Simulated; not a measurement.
**PaO2 in the fluorite structure**

The computed numbers are results of LDA, scalar-relativistic (collinear spin) in a plane-wave PAW code at 420 eV, Γ-centred 10×10×10 mesh, 0.05 eV Gaussian smearing; PAW files: the program's generated set soft_2.

```
Pa O
1.0
     0.00000    2.70108    2.70108
     2.70108    0.00000    2.70108
     2.70108    2.70108    0.00000
Pa O
1 2
Cartesian
  0.0000 0.0000 0.0000
  1.3505 1.3505 1.3505
  4.0516 4.0516 4.0516
```

The start was a prototype's sites filled with these elements; the Crystallography Open Database holds the compound in this structure.

Magnetic state: non-magnetic, site spin moments none.

At this volume the pressure is -5.7 GPa, so the search was stopped short, and this level's equilibrium lies at a smaller volume.

The cell has space group Fm-3m (read at 0.01 Å). In it the stress is -5.71, -5.71, -5.71, 0.00, 0.00, 0.00 GPa and the largest force component 0.000 eV/Å. Each change below starts from this cell, without further relaxation. Stress is in GPa, positive in compression, in the order xx, yy, zz, yz, xz, xy; energies are counted from the cell above and are free energies with the smearing's entropy, which match forces and stress in a metal.

Task: What happens when atom 2 (O) is moved by 0.12 Å along z?

Result: The energy changes by 56.5 meV per cell, and the force on it along the shift is -0.948 eV/Å (−F/u = 7.90 eV/Å²). Stress: -5.21, -5.21, -4.63, 0.00, 0.00, -1.15.
| atom | Fx (eV/Å) | Fy | Fz |
| --- | --- | --- | --- |
| Pa1 | 0.000 | 0.000 | 0.532 |
| O2 | 0.000 | 0.000 | -0.948 |
| O3 | 0.000 | 0.000 | 0.416 |
In a harmonic crystal the energy would rise by −½F·u = ½ × 7.90 × 0.12² eV = 56.9 meV, which matches.

No spin–orbit coupling, a notable omission for heavy elements. The starting moments died out; a magnetic state reached from other starts isn't excluded.

Time and hardware: of two timed runs behind this (inputs of 3 atoms), the shorter took 4.4 s of wall time and the longer 11 s, on 4 threads (processor not recorded). Among them: LDA single point, 11 s. Launch command: `dft run input.yaml --threads 4 --pin off --max-ram 4096MiB --backend cpu --events-out ev --progress --plain --runs-dir out`. The program was a development build.
